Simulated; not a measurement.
The calculation used DFT PBE, scalar-relativistic, plane waves, PAW. All cells share a 420 eV cutoff and Γ-centred k meshes spaced at most about 0.3 Å⁻¹ (about 0.25 or finer for metals, 2π included). No spin polarisation.

These are static total energies at zero pressure.

Two relaxed structures of Mo₂C₃:

1.

```yaml
crystal:
  lattice:
    - [5.42109, 0.00000, 0.00000]
    - [0.00000, 2.53940, 2.59290]
    - [0.00000, -2.53940, 2.59290]
  atoms:
    - { symbol: Mo, position: [0.00000, 0.02871, 0.49248] }
    - { symbol: Mo, position: [0.00000, 0.49248, 0.02871] }
    - { symbol: C, position: [0.25750, 0.99304, 0.99304] }
    - { symbol: C, position: [0.74250, 0.99304, 0.99304] }
    - { symbol: C, position: [0.50000, 0.99286, 0.99286] }
```

2.

```yaml
crystal:
  lattice:
    - [1.53232, 0.88469, 8.36955]
    - [-1.53232, 0.88469, 8.36955]
    - [0.00000, -1.76937, 8.36955]
  atoms:
    - { symbol: Mo, position: [0.38819, 0.38819, 0.38819] }
    - { symbol: Mo, position: [0.61181, 0.61181, 0.61181] }
    - { symbol: C, position: [0.00000, 0.00000, 0.00000] }
    - { symbol: C, position: [0.23896, 0.23896, 0.23896] }
    - { symbol: C, position: [0.76104, 0.76104, 0.76104] }
```

Question: Which is lower in energy, and by how much?

Answer: Cell 1 is lower, by 86 meV/atom. Cell 1 has space group Amm2 (No. 38), 14.3 Å³/atom and no gap on its mesh; cell 2 has space group R-3m (No. 166), 13.6 Å³/atom and a gap of 0.20 eV. Counting C atoms around Mo (those within 1.25 times the shortest such distance or 1.15 times the sum of covalent radii; a plus sign parts nearer from farther groups), cell 1 has Mo 4 and cell 2 has Mo 3+3. Cell 1 holds C–C units of three or more atoms (shortest 1.31 Å); in cell 2 the shortest C–C distance is 2.96 Å. Even the lower one lies +0.89 eV/atom against the reference forms of the elements (uncorrected), so neither is stable at this level. Origin: cell 1, invented, then shaken at random and relaxed again; cell 2, invented. The lowest form computed isn't among them: it has space group P-3m1 (No. 164), 9.4 Å³/atom and lies 0.32 eV/atom below the best shown.

Weakly bound directions are ill-defined at this level, which has no dispersion term (R-3m), and this can change margins and order among such cells. Kohn–Sham gaps at this level usually fall short of measured ones. Cells relaxed within their symmetry can be saddle points. Some structure types and database cells were kept out of the candidates from the start, so a known form may be missing.
